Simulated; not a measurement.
# SnS2 (1T (CdI2) bulk type): optics inputs, tried as typed, part 2 of 2

Which of these optics inputs for SnS2 (1T (CdI2) bulk type) end well? Each is run as it stands.

Plane waves, PAW; the settings change from run to run, as each input shows; no spin-orbit coupling unless a run is so named. The steps go on from the part before.

### 4 Run 3

The input, input.yaml:

```yaml
crystal:
  lattice:
    - [3.6607548079, 0.0, 0.0]
    - [-1.8303774039, 3.1703066607, 0.0]
    - [0.0, 0.0, 5.9617808818]
  atoms:
    - { symbol: Sn, position: [0.0, 0.0, 0.0] }
    - { symbol: S, position: [0.3333333333, 0.6666666667, 0.2455905346] }
    - { symbol: S, position: [0.6666666667, 0.3333333333, 0.7544094654] }
kpoints:
  mp_grid: { grid: [6, 6, 2] }
hamiltonian:
  xc: lda
scf:
  occupations: { method: fixed }
output:
  optics:
    e_range: [2, 20]
    de: 0.1
    sigma: 0.05
    scissors: 0.6
    scheme: fermi_dirac
    bands: auto
    kdotp_interpolation: "off"
```

Launch:

```console
dft run input.yaml --threads 4 --pin off --max-ram 3686MiB --backend cpu --events-out ev --progress --plain --runs-dir out
```

What it wrote:

```text
Warning: RAYON_NUM_THREADS=4 ignored (pool sized by the plan → 4); use --threads N
Engine: dft, aarch64-unknown-linux-gnu
Pseudopotentials: kind: paw
Pseudopotential: Sn, paw, valence charge 14, recommended cutoff 420 eV (normal), Sn.paw
Pseudopotential: S, paw, valence charge 6, recommended cutoff 420 eV (normal), S.paw
Functional definition: SPW92
  exchange = slater_x
  correlation = pw_c
Crystal: 3 atoms, lattice volume = 69.191 Å³
Basis set: ecut = 420 eV, 1327 PW (Γ)
Bands: 17, of which v1, the nominal top of the filled ones, is band 13 counted from 1 (12 counted from 0)
Symmetry: 12 space group operations
Space group: P-3m1 (ITA 164), of the structure as read, at distance tolerance 4.1e-5 Å
k-points: 14 of 72
Non-local potential: Sn, projectors of the file, l = 0: 2, l = 1: 2, l = 2: 2, l = 3: 2
Non-local potential: S, projectors of the file, l = 0: 2, l = 1: 2, l = 2: 2
PAW form: soft (Blöchl's): semilocal exchange-correlation on the pseudo side does not see the compensation charge
PAW frozen core: Sn, regenerated for the run's functional, and the local potential with it (the file was generated under x = pbe(κ = 0.804, μ = 0.2195149727645171), c = pbe(β = 0.06672455060314922))
PAW frozen core: S, regenerated for the run's functional, and the local potential with it (the file was generated under x = pbe(κ = 0.804, μ = 0.2195149727645171), c = pbe(β = 0.06672455060314922))
PAW one-centre angular grid: Sn, 590 points (default); XC on 64 Gauss nodes
PAW one-centre angular grid: S, 110 points (default); XC on 64 Gauss nodes
Initial density: superposition of atomic densities (neutral atoms: chi_scale 0, normalization atom), corrected by the library's trained network
Initial wavefunctions: pseudopotential atomic-orbital guess
Functional: x = slater, c = lda
SCF iter   1: F=—  HF=-7619.795001 eV  |F-HF|=—  |Δ(HF+E_count)|=         —  Δρ=7.41e-3  dr2=3.85e-2  ethr=1.77e-3  ⟨swp⟩=5.0  Hψ=1129  notcnv=0  defer=24
preconditioner: auto → Resta (q_TF=auto, 2.318 Å⁻¹)  ε∞=3.1  [insulator: Δε(μ)=1.300 eV  Ē_g=15.873 eV  n_scr=22 (ndim 8)  ℏωp=22.8 eV  f_vac=0.027  ε∞_Penn≈3.1]
SCF iter   2: F=—  HF=-7619.783189 eV  |F-HF|=—  |Δ(HF+E_count)|=   1.18e-2  Δρ=3.37e-3  dr2=5.24e-3  ethr=1.48e-4  ⟨swp⟩=2.1  Hψ=387  notcnv=0  defer=26
SCF iter   3: F=—  HF=-7619.781630 eV  |F-HF|=—  |Δ(HF+E_count)|=   1.56e-3  Δρ=6.95e-4  dr2=2.84e-4  ethr=2.01e-5  ⟨swp⟩=2.0  Hψ=450  notcnv=0  defer=26
SCF iter   4: F=—  HF=-7619.781572 eV  |F-HF|=—  |Δ(HF+E_count)|=   5.78e-5  Δρ=2.00e-4  dr2=2.83e-5  ethr=1.09e-6  ⟨swp⟩=2.0  Hψ=394  notcnv=0  defer=26
SCF iter   5: F=—  HF=-7619.781573 eV  |F-HF|=—  |Δ(HF+E_count)|=   1.10e-6  Δρ=4.07e-5  dr2=1.53e-6  ethr=1.09e-7  ⟨swp⟩=2.3  Hψ=424  notcnv=0  defer=3
SCF iter   6: F=—  HF=-7619.781574 eV  |F-HF|=—  |Δ(HF+E_count)|=   9.46e-7  Δρ=1.10e-5  dr2=1.01e-7  ethr=5.89e-9  ⟨swp⟩=3.0  Hψ=420  notcnv=0
SCF iter   7: F=—  HF=-7619.781574 eV  |F-HF|=—  |Δ(HF+E_count)|=  1.43e-10  Δρ=3.10e-6  dr2=7.96e-9  ethr=3.89e-10  ⟨swp⟩=2.0  Hψ=420  notcnv=0
SCF iter   8: F=—  HF=-7619.781574 eV  |F-HF|=—  |Δ(HF+E_count)|=   1.88e-9  Δρ=6.88e-7  dr2=3.15e-10  ethr=3.06e-11  ⟨swp⟩=2.0  Hψ=420  notcnv=0
SCF iter   9: F=—  HF=-7619.781574 eV  |F-HF|=—  |Δ(HF+E_count)|=  3.46e-11  Δρ=1.19e-7  dr2=1.05e-11  ethr=1.21e-12  ⟨swp⟩=2.0  Hψ=420  notcnv=0
SCF iter  10: F=-7619.781574 eV  HF=-7619.781574 eV  |F-HF|=1.82e-12  |Δ(HF+E_count)|=  3.64e-12  Δρ=1.56e-8  dr2=2.76e-13  ethr=1.00e-12  ⟨swp⟩=3.9  Hψ=847  notcnv=0
SCF 1 converged in 10 iterations: F = -7619.781574 eV  dr2 = 2.76e-13
NSCF: frozen V_eff on 14 k-points
SCF converged after 10 iterations
Free energy (F): -7619.781574 eV
Harris-Foulkes:  -7619.781574 eV  (|F-HF|=1.82e-12)
Internal energy: -7619.781574 eV  (E = F + TS)
E sigma→0 (E₀):  -7619.781574 eV
Fermi energy:    6.013314 eV
--- Per-component energies (eV) ---
  E_band       = -130.675759
  E_kinetic    = 402.183333
  E_local      = -1642.794841  (includes V_loc(G=0)·N_el)
  E_nonlocal   = 33.232966
  E_hartree    = 861.922459
  E_xc         = -569.445071
  E_vxc        = -271.920440  (∫ρ·V_xc dr)
  E_paw        = -5138.309150  (= ΣΔE_a)
  E_vpaw       = -375.221697  (= ΣTr[D̂ρ^β])
  E_aug_tail   = 0.000002  (compensation charges beyond the density's cutoff)
  E_ewald      = -1567.302567
  E_core_change = 0.731293  (= ΣΔE_core)
  E_smearing   = -0.000000  (= −TS)
  E_closure    = -0.000000  (closes the sum)
  Σ components = -7619.781574   (vs F -7619.781574, Δ=0.00e0)
--- Band table (eV; the first three rows and the last of 14) ---
  k-point 0: bands = ["-14.8252", "-14.8252", "-14.7782", "-14.7518", "-14.7518", "-7.7369", "-5.6585", "0.4219", "5.3688", "5.3688", "5.6866", "5.6866", "6.0133", "7.7074", "9.4599", "11.2653", "11.2653"]
  k-point 1: bands = ["-14.8252", "-14.8252", "-14.7780", "-14.7518", "-14.7518", "-7.5913", "-5.9813", "1.3982", "4.1633", "5.2971", "5.2971", "5.8039", "5.8039", "8.8637", "9.5217", "11.0383", "11.0383"]
  k-point 2: bands = ["-14.8428", "-14.8107", "-14.7682", "-14.7592", "-14.7495", "-7.4267", "-5.4523", "0.4475", "3.4953", "4.6140", "4.6305", "5.9085", "5.9742", "8.7281", "10.2696", "11.3373", "11.7700"]
  k-point 13: bands = ["-14.8486", "-14.8486", "-14.7511", "-14.7511", "-14.7260", "-5.2097", "-5.2097", "-1.2128", "1.9837", "1.9837", "2.4610", "5.6765", "5.6765", "8.9332", "11.2888", "11.2888", "12.9774"]
```

Run time: 2.9 s. Hardware: 4 threads of Arm Neoverse V2, shared host; peak memory 0.35 GiB.

From the head of optics.tsv:

```
# eps_inf(xx yy zz) = 9.073590 9.073590 7.631939
# eps_inf_bands = all
# eps_inf_summed_bands(xx yy zz) = 9.048991 9.048991 7.607393
# eps_inf_completed(xx yy zz) = 9.073590 9.073590 7.631939
# eps_inf_relative_error = 0.0631
# f_sum_n_eff(xx yy zz) = 22.416748 22.416748 22.132117 of n_electrons = 26.000000
# n_bands = 61
# n_bands_set_by = photon_energy
# valid_up_to_ev = 37.479670
# least_direct_gap_ev = 1.694046e0 at k(fractional) = 0.000000 0.000000 0.000000, k_point = 0, channel = 0, bands = 12 13 (counted from 0)
```

The dielectric function from optics.tsv (yy equals xx), one row in 12 (narrow peaks fall between the rows):

```csv
E (eV),ε₂ xx,ε₂ zz,ε₁ xx,ε₁ zz
2.00,0.00,0.13,11.09,10.99
3.20,1.33,2.40,11.70,15.93
4.40,24.00,3.03,18.09,10.05
5.60,5.81,4.03,-0.94,7.68
6.80,4.33,11.82,-2.93,4.74
8.00,2.81,6.05,-3.23,-3.61
9.20,6.17,5.12,-2.47,-2.46
10.40,4.35,5.60,-3.62,-1.50
11.60,1.71,1.48,-2.13,-3.30
12.80,1.07,1.58,-1.13,-0.45
14.00,1.09,0.89,-1.10,-1.63
15.20,0.47,0.50,-0.92,-0.76
16.40,0.36,0.30,-0.58,-0.38
17.60,0.18,0.76,-0.21,-0.02
18.80,0.30,0.34,0.00,0.14
20.00,0.18,0.19,0.13,0.19
```

Tallest peaks of ε₂ (mean of the periodic axes): 17.0 at 4.40 eV, 19.2 at 4.70 eV, 17.8 at 6.20 eV.

### 5 How the runs ended

The summary covers parts 1 to 2.

```tsv
run	settings	ended	result	time
1	PBE, 12×12×4, fermi-dirac width 0.03 eV, scissors 2.5 eV	converged	ε∞ 6.22 (xx, yy), 5.68 (zz); tallest peak of ε₂: 5.0 at 5.45 eV (range ends at 6.0 eV)	20 s
2	PBEsol, 6×6×2, fermi-dirac width 0.25 eV, scissors 1 eV	converged	ε∞ 6.95 (xx, yy), 6.10 (zz); tallest peak of ε₂: not reached: the spectrum is complete only to 3.8 eV	5.4 s
3	LDA, 6×6×2, fermi-dirac width 0.05 eV, scissors 0.6 eV	converged	ε∞ 9.07 (xx, yy), 7.63 (zz); tallest peak of ε₂: 19.2 at 4.70 eV (peaks narrower than the grid or mesh resolves)	2.9 s
```

3 converged. Among the runs without a faulty setting ε∞ spans 6.04 (PBE, scissors 2.5 eV) to 8.59 (LDA, scissors 0.6 eV); meshes, bands summed and other settings differ too, as the inputs show. These numbers test the settings; they aren't properties of the solid.
